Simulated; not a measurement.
All-electron DFT: Ru

System: elemental Ru in a simple cubic lattice (four-atom cell), strained and with atoms displaced.

Level of theory: PBE (LAPW, all electrons, scalar relativity, no spin–orbit coupling, point nuclei). Coarse mesh: 1×3×3 Γ-centred, σ = 0.15 eV (Fermi–Dirac). For a metal, stress, forces and moments on so few k-points can be far from the converged ones. The run is spin-unpolarised. Atoms are numbered as listed.

```
CELL_PARAMETERS angstrom
-4.95066 0.11505 5.24851
-0.04251 2.42173 2.63928
-2.56363 2.49502 -0.03078
ATOMIC_POSITIONS crystal
Ru 0.21474 0.21703 0.17361
Ru 0.45162 0.71045 0.66417
Ru 0.71081 0.22279 0.12543
Ru 0.94730 0.72584 0.63949
```

Question: Give the forces on the atoms and the pressure.

Answer: 
| atom | Fx (eV/Å) | Fy (eV/Å) | Fz (eV/Å) |
| --- | --- | --- | --- |
| Ru1 | -0.566 | -0.489 | 0.833 |
| Ru2 | 0.882 | 0.352 | -1.570 |
| Ru3 | -0.917 | -0.165 | 1.559 |
| Ru4 | 0.601 | 0.302 | -0.821 |

Stress xx yy zz yz xz xy in GPa, positive in compression: 11.94 0.78 -5.91 -1.45 -8.98 2.38.

```json
{
  "All-electron E − TS, for this scheme": "-493184.085 eV",
  "Pressure": "2.27 GPa",
  "Largest force": "1.835 eV/Å"
}
```

Question: Repeat with r2SCAN by all-electron PAW datasets generated for the cell without frozen cores, scalar-relativistic, point nucleus.

Answer: Against PBE, the pressure decreases by 5.36 GPa to -3.09 GPa, and the forces move by 0.280 eV/Å (r.m.s. over the atoms).

```json
{"atom": "Ru1", "Fx (eV/Å)": "-0.785", "Fy (eV/Å)": "-0.422", "Fz (eV/Å)": "1.040"}
{"atom": "Ru2", "Fx (eV/Å)": "1.028", "Fy (eV/Å)": "0.383", "Fz (eV/Å)": "-1.809"}
{"atom": "Ru3", "Fx (eV/Å)": "-1.017", "Fy (eV/Å)": "-0.254", "Fz (eV/Å)": "1.787"}
{"atom": "Ru4", "Fx (eV/Å)": "0.774", "Fy (eV/Å)": "0.293", "Fz (eV/Å)": "-1.018"}
```

Question: Now LDA (PW92) by all-electron full-potential LAPW, scalar-relativistic, point nucleus at the same geometry. How do the results move?

Answer: Beside PBE, the pressure goes down by 12.81 GPa to -10.54 GPa, and the forces move by 0.099 eV/Å (r.m.s. over the atoms).

Forces in eV/Å:
```
Ru1  -0.686 -0.416  0.870
Ru2   0.885  0.360 -1.624
Ru3  -0.886 -0.218  1.606
Ru4   0.687  0.274 -0.852
```
